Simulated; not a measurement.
# Kick test of a cell of ScF₃

The structure comes from a generated guess, relaxed at this level; another structure or a mixture of phases may lie lower.

These are results of DFT PBE, scalar-relativistic, plane waves, PAW, not measurements. Settings: cutoff 420 eV, Γ-centred mesh 8×6×1 on the computed 4-atom cell, Gaussian smearing of 0.02 eV; no spin polarisation.

The cell below (4 atoms, layer group pmmm (No. 37)) is relaxed within its symmetry. The sheet is periodic along a and b; c holds vacuum.

```
CELL_PARAMETERS angstrom
3.21378 0.00000 0.00000
0.00000 4.06000 0.00000
0.00000 0.00000 28.42437
ATOMIC_POSITIONS crystal
Sc 0.00000 0.00000 0.29904
F 0.00000 0.50000 0.29904
F 0.50000 0.00000 0.25434
F 0.50000 0.00000 0.34374
```

For the test a repeat of it with 8 atoms (edges 6.43, 4.06 Å) was strained at random (σ = 1.5 % a component), the atoms were moved at random (σ = 0.05 Å), and all was relaxed again on a coarse 2×4×1 mesh (in the run’s order of axes) with 0.10 eV smearing, with no symmetry imposed.

Question: Is the structure stable against such a distortion?

Answer: It returns, within 1 meV/atom of the unmoved cell on that mesh and with the same symmetry when read at 0.1 Å (P2/c at 0.01 Å, so small strains and shifts remain). So it is stable against the distortions that fit this cell and that this random move excites. Modes that don't fit the cell aren't tested.

Wall-clock times, where recorded: PBE single point (8 atoms), 22 s; PBE cell relaxation (2 runs, 4 to 8 atoms), 60 s to 2.7 min each. They ran on one thread of Arm Neoverse N1. Launch command: `dft run input.yaml --threads 1 --pin off --max-ram 2560MiB --backend cpu --events-out ev --progress --plain --runs-dir out`. This isn't a like-for-like benchmark. The hosts were shared, so the times are rough. The program was a development build.
